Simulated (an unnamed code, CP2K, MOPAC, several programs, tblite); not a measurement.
Energy against volume for SrO built on the zincblende prototype, at fixed shape and fractional coordinates, computed by several methods (PBE and r2SCAN, where shown, with plane waves in the unnamed code); the cell shown is that of r2SCAN. The symmetry is F-43m (No. 216, cubic); a = 5.585 Å in the conventional setting, 21.77 Å³ an atom. Around Sr lie 4 O at 2.42 Å; around O lie 4 Sr at 2.42 Å. Simulation only: spin-unpolarised, and no claim that this is the phase found in nature. Energies count from each curve's lowest point; fits are third-order Birch-Murnaghan.

Space group F-43m (No. 216). a = 5.585 Å, b = 5.585 Å, c = 5.585 Å, α = 90.00°, β = 90.00°, γ = 90.00°
```json
{"atom": "Sr", "site": "4a", "symmetry": "-43m", "x": "0.0000", "y": "0.0000", "z": "0.0000"}
{"atom": "O", "site": "4d", "symmetry": "-43m", "x": "0.2500", "y": "0.2500", "z": "0.7500"}
```

PM7 (MOPAC), on the shape of the cell shown, as a cluster of 64 atoms at the zone centre:
```
V (Å³/atom)  E (meV/atom)
     19.158          0.00
     20.465        184.43
     21.771        349.30
     23.077        512.30
     24.383        702.56
```
The lowest point is an end point, so the minimum isn't bracketed.

light PBE (260 eV, its own mesh), on the shape of the cell shown:
```tsv
V (Å³/atom)	E (meV/atom)
20.029	69.36
20.900	14.74
21.771	10.44
22.642	0.00
23.513	9.85
24.383	38.26
```
The points scatter about a smooth fit, as a low cutoff and a light mesh can make them, so no fit is quoted.

GFN2-xTB (tblite), on the shape of the cell shown, as a cluster of 64 atoms at the zone centre:
```
V (Å³/atom)  E (meV/atom)
     19.158          0.00
     20.465         64.65
     21.771        131.65
     23.077        199.78
     24.383        267.97
```
This method gives a far smaller gap than DFT in a full basis, or none.
The lowest point is an end point, so the minimum isn't bracketed.

r2SCAN, on the shape of its own relaxed cell:
```tsv
V (Å³/atom)	E (meV/atom)
20.465	17.72
21.118	4.19
21.771	0.00
22.424	3.85
23.077	14.58
```
V₀ = 21.77 Å³ an atom and B₀ = 66 GPa.

Q: PBE/DZVP (CP2K), on the shape of the cell shown, gives
```tsv
V (Å³/atom)	E (meV/atom)
19.158	110.36
20.465	32.48
21.771	0.00
23.077	0.59
24.383	26.56
```
What equilibrium volume and bulk modulus follow?

A: V₀ = 22.37 Å³ an atom and B₀ = 61 GPa.

Spin-orbit coupling is left out.

Wall-clock times, where recorded: PBE single point in the unnamed code (6 runs, 2 atoms), 0.35 to 0.46 s each on 2 threads; r2SCAN single point in the unnamed code (5 runs, 2 atoms), 1.7 to 2 s each on 2 threads. They ran on Arm Neoverse V1. Each time covers all that its run computed. The hosts were shared, and the unnamed code was a development build.
